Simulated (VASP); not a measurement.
Al2GaN3:

```
CELL_PARAMETERS angstrom
3.08111 0.02547 -0.02221
-1.51850 2.72665 0.06196
-0.10768 0.28466 14.97027
ATOMIC_POSITIONS crystal
Al 0.62414 0.30628 0.16259
Al 0.59955 0.31962 0.82675
Al 0.33409 0.61159 0.67365
Al 0.35798 0.69111 0.33612
Ga 0.35604 0.66183 0.00462
Ga 0.68479 0.36462 0.50905
N 0.25028 0.62093 0.12968
N 0.32592 0.67044 0.78528
N 0.70224 0.33088 0.95967
N 0.69553 0.30515 0.63758
N 0.66708 0.34549 0.28979
N 0.29252 0.64080 0.46177
```

The cell was built by a generator and needn't be a form met in nature.

```yaml
Program: VASP 6.6.1
Task: relaxation of cell and atoms
Functional: PBE
Potentials_or_basis: VASP PAW PBE potentials, release 64 (Al, Ga_d, N)
Cutoff: 520 eV
k_mesh: 6 × 6 × 2
Occupations: gaussian, width 0.05 eV
Spin: no spin polarisation
```

At the start: pressure 12.9 GPa; volume 10.52 Å³/atom.

Question: How do energy, volume and symmetry change on relaxing?

Answer: Over 22 steps the energy falls by 161.6 meV/atom and the volume is 11.01 Å³/atom (+4.6 %); space group P6_3mc (No. 186, to 0.05 Å).

Step by step:
```tsv
step	energy change (eV)	largest force (eV/Å)	pressure (GPa)	volume (Å³)
1	0.0000	5.0682	12.88	126.29
2	-0.4855	3.5140	-10.31	142.26
3	-1.3976	1.8630	-2.56	134.06
4	-1.7252	0.9095	-1.34	133.05
5	-1.7275	0.8233	-1.49	133.13
6	-1.8198	0.4612	1.21	131.22
7	-1.8204	0.4494	1.47	131.06
8	-1.8732	0.3900	0.28	131.88
9	-1.8809	0.4574	-0.33	132.33
10	-1.9182	0.2445	-0.52	132.46
11	-1.9216	0.2742	-0.56	132.50
12	-1.9324	0.2097	0.44	131.77
13	-1.9331	0.1750	0.22	131.91
14	-1.9359	0.1396	0.12	132.00
15	-1.9360	0.0690	0.11	131.99
16	-1.9372	0.0579	-0.10	132.16
17	-1.9373	0.0592	-0.22	132.18
18	-1.9382	0.0557	0.05	132.03
19	-1.9384	0.0632	0.16	131.97
20	-1.9393	0.0460	-0.01	132.07
21	-1.9393	0.0471	-0.03	132.08
22	-1.9397	0.0272	-0.04	132.10
```

Final structure:
```yaml
crystal:
  lattice:
    - [3.15636, -0.00063, -0.00078]
    - [-1.57828, 2.73501, 0.00167]
    - [-0.00165, 0.00248, 15.30361]
  atoms:
    - { symbol: Al, position: [0.65329, 0.32435, 0.16961] }
    - { symbol: Al, position: [0.66020, 0.31974, 0.83295] }
    - { symbol: Al, position: [0.32780, 0.65390, 0.66962] }
    - { symbol: Al, position: [0.32205, 0.65853, 0.33297] }
    - { symbol: Ga, position: [0.32279, 0.65457, 0.00183] }
    - { symbol: Ga, position: [0.65920, 0.32315, 0.50190] }
    - { symbol: N, position: [0.32013, 0.65756, 0.13166] }
    - { symbol: N, position: [0.32676, 0.65276, 0.79446] }
    - { symbol: N, position: [0.65620, 0.32105, 0.95767] }
    - { symbol: N, position: [0.66096, 0.32081, 0.63166] }
    - { symbol: N, position: [0.65500, 0.32530, 0.29448] }
    - { symbol: N, position: [0.32578, 0.65701, 0.45772] }
```

Timing: the PBE cell relaxation behind this (12 atoms in its input) took 6.6 min (wall time) on 2 MPI ranks of Intel Xeon 6975P-C (Granite Rapids). Launch command: `mpirun -np 2 vasp_std > vasp.out`. The host was shared with other jobs.
